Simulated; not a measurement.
Level of theory: DFT PBE, scalar-relativistic, plane waves, PAW. Settings: cutoff 420 eV, Γ-centred meshes spaced at most about 0.3 Å⁻¹, and about 0.25 Å⁻¹ or finer for metals (2π included), Gaussian smearing. No spin polarisation.

Each guess is relaxed in cell and atoms at zero pressure, on a coarse mesh first where it starts far from rest and then on a converged one. The steps can't lower the symmetry of the start, but it can rise. Energies are static (0 K, no zero-point motion).

Two unrelaxed guesses for ZnCdS2:

A.

```xyz
4
Lattice="4.4455 0.0000 0.0000 -2.2228 3.8500 0.0000 0.0000 0.0000 4.8767" Properties=species:S:1:pos:R:3 pbc="T T T"
Zn    0.0000    0.0000    2.4383
Cd    0.0000    0.0000    0.0000
S     0.0000    2.5666    2.4383
S     2.2228    1.2833    2.4383
```

B.

```xyz
4
Lattice="1.9652 1.1346 6.4185 -1.9652 1.1346 6.4185 0.0000 -2.2693 6.4185" Properties=species:S:1:pos:R:3 pbc="T T T"
Zn    0.0000    0.0000    9.6277
Cd    0.0000    0.0000    0.0000
S     0.0000    0.0000    2.4069
S     0.0000    0.0000   12.0347
```

Question: Where do they end, and which end is lower?

Answer: B ends lower, by 1.10 eV/atom. A: P6/mmm at 20.9 Å³/atom → P6/mmm at 25.2 Å³/atom; B: R3m at 21.5 Å³/atom → R3m at 23.0 Å³/atom. Counting S atoms around Cd and Zn (those within 1.25 times the shortest such distance or 1.15 times the sum of covalent radii, 1.27 where that leaves under three; the shortest distance is added where it exceeds 1.18 times the sum of covalent radii), the end of A has Zn 6, Cd 12 from 3.9 Å and the end of B has Zn 4, Cd 4. End of A. Conventional cell: a = 4.529 Å, c = 5.682 Å. Zn has 6 S at 2.61 Å and 2 Cd at 2.84 Å; Cd has 2 Zn at 2.84 Å; S has 3 S at 2.61 Å and 3 Zn at 2.61 Å. End of B. Conventional cell: a = 4.008 Å, c = 19.841 Å. Around Zn lie 4 S at 2.35–2.42 Å; around Cd lie 4 S at 2.52–2.55 Å; around S on its first site lie 3 Zn at 2.42 Å and 1 Cd at 2.55 Å; 1 more site not described.

Ends held by symmetry can be saddle points. Neither end is the lowest form computed: that has Zn and Cd ordered on wurtzite sites, space group Pna2_1 (No. 33) and lies 25 meV/atom below the better end. Some candidate types were left out of the draw beforehand, so a known form may be missing.
